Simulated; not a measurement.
Level of theory: DFT PBE, scalar-relativistic, plane waves, PAW. Settings: cutoff 420 eV, Γ-centred meshes spaced at most about 0.3 Å⁻¹, and about 0.25 Å⁻¹ or finer for metals (2π included), Gaussian smearing. No spin polarisation.

These are static total energies at zero pressure.

Two forms of Al₄Ga₃ were relaxed alike.

A.

```
Al Ga
1.0
     5.32883    0.00000    0.00000
    -2.66441    4.61490    0.00000
     0.00000    0.00000    5.20877
Al Ga
4 3
Direct
  0.50000 0.00000 0.55531
  0.00000 0.50000 0.55531
  0.50000 0.50000 0.55531
  0.00000 0.00000 0.33283
  0.33333 0.66667 0.05426
  0.66667 0.33333 0.05426
  0.00000 0.00000 0.84003
```

B.

```
Al Ga
1.0
    -1.44581    1.44581   14.66002
     1.44581   -1.44581   14.66002
     1.44581    1.44581  -14.66002
Al Ga
4 3
Direct
  0.14880 0.14880 0.00000
  0.71642 0.71642 0.00000
  0.28358 0.28358 0.00000
  0.85120 0.85120 0.00000
  0.57772 0.57772 0.00000
  0.42228 0.42228 0.00000
  0.00000 0.00000 0.00000
```

**Question.** Which is lower in energy, and by how much?

**Answer.** B is lower, by 68 meV/atom. A has space group P6mm (No. 183), 18.3 Å³/atom and no gap on its mesh; B has Al and Ga ordered on fcc sites, space group I4/mmm (No. 139), 17.5 Å³/atom and no gap. Counting all near atoms (those within 1.25 times the shortest distance at each site; a plus sign parts nearer from farther groups; a slash parts the counts of unlike sites), A has Al 8/12, Ga 2+6/15 and B has Al 12, Ga 12. The denser one is the lower, and pressure would at first widen the difference. In A, Al on a site of symmetry 2mm has 4 Al at 2.66 Å, 2 Al at 2.91 Å and 6 Ga at 3.02–3.05 Å; Al on a site of symmetry 6mm is surrounded by 2 Ga at 2.57–2.64 Å, 6 Al at 2.91 Å and 6 Ga at 3.40 Å; around Ga on a site of symmetry 3m lie 6 Al at 3.02–3.03 Å, 3 Ga at 3.08 Å, 3 Ga at 3.27 Å and 3 Al at 3.40 Å; 1 more site not described. In B, around Al on its first site lie 8 Al at 2.85–2.89 Å and 4 Ga at 2.92 Å; Al on its second site has 12 Al at 2.84–2.89 Å; Ga on a site of symmetry 4mm has 8 Ga at 2.89–3.06 Å and 4 Al at 2.92 Å; 1 more site not described. Both come from invented guesses.

Cells relaxed within their symmetry can be saddle points.
